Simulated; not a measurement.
**PbO-type LaN, explained**

Level of theory: DFT, PBE, scalar-relativistic, no spin polarisation; plane waves to 420 eV with PAW datasets, 8×8×10 k-mesh, Gaussian smearing of 0.05 eV; PAW files: the program's generated set soft_2.

This is a trial structure; measured cells of the compound in the Crystallography Open Database are in space group Fm-3m (rock salt).

The relaxed structure (symmetry read at 0.01 Å). Symmetry: P4/nmm, No. 129, tetragonal system. Conventional cell: a = 4.457 Å, b = 4.457 Å, c = 3.771 Å, α = 90.00°, β = 90.00°, γ = 90.00°. La (site symmetry 4mm) has 4 N at 2.43 Å as nearest neighbours. N (site symmetry -4m2) has 4 La at 2.43 Å as nearest neighbours. (Neighbours are counted to 15 % beyond the shortest distance.)

Results at this level of theory:

```
Volume                                                : 18.73 Å³/atom
Band gap                                              : 1.70 eV
Smallest direct gap                                   : 2.00 eV
Bader charges                                         : La 1.65; N -1.65 e
f electrons (orthogonalised atomic orbitals)          : La 0.32
Formation energy from the elements (0 K, uncorrected) : -1.17 eV/atom
Bulk modulus (Birch–Murnaghan)                        : 40 GPa
Elastically stable                                    : no (eigenvalue of -125 GPa)
```

Q: Should it be a metal or an insulator?

A: Formal charges La³⁺, N³⁻ balance and leave closed shells on every ion, so a band insulator is expected, and the gap is 1.70 eV.

It is indirect: 1.70 eV, against 2.00 eV for the smallest direct gap. Within 0.6 eV of the edges the projected states are 77 % N 2p at the top of the valence band and 61 % La 5d at the bottom of the conduction band. The lowest excitation takes an electron from N back to La, as in polar semiconductors.

Q: How ionic is it?

A: Bader charges against formal ones: La +1.65 (+3), N −1.65 (−3). The cations give up 55 % of the formal charge; Bader charges stay under formal ones because the anions' density reaches into the cations' basins, the more so the higher the formal charge and the softer the anion.

Q: How stiff is it, in energy terms?

A: B0·V0 = 40.0 GPa × 18.73 Å³ = 4.68 eV/atom sets the scale: near the minimum ΔE ≈ ½ B0 V0 x², with x = V/V0 − 1, and a pressure of 0.4 GPa squeezes the volume by about 1 %. At the ends of the curve: x = −5.5 % predicts 7.0 meV/atom and the run gives 8.3; x = +10.0 % predicts 23.5 meV/atom and the run gives 17.4. Compression costs more and expansion less than the parabola says, since the crystal stiffens as it shrinks; B0′ measures that.

Semilocal functionals underestimate band gaps, commonly by a third or more. The equation of state has an unusual shape (B0′ outside 2.8 to 7.5), so B0 is less sure. These numbers lack spin–orbit coupling.

Wall times with 4 atoms in the input, where recorded: PBE fixed-volume relaxation (7 runs), 16 to 26 s each; PBE single point, 24 s; PBE elastic-constant run, 4 min. They ran on 2 threads of Arm Neoverse V2. Launch command: `dft run input.yaml --threads 2 --pin off --max-ram 2662MiB --backend cpu --events-out ev --progress --plain --runs-dir out`. The times give a sense of scale, and aren't a controlled comparison. The hosts were shared, and the program was a development build.
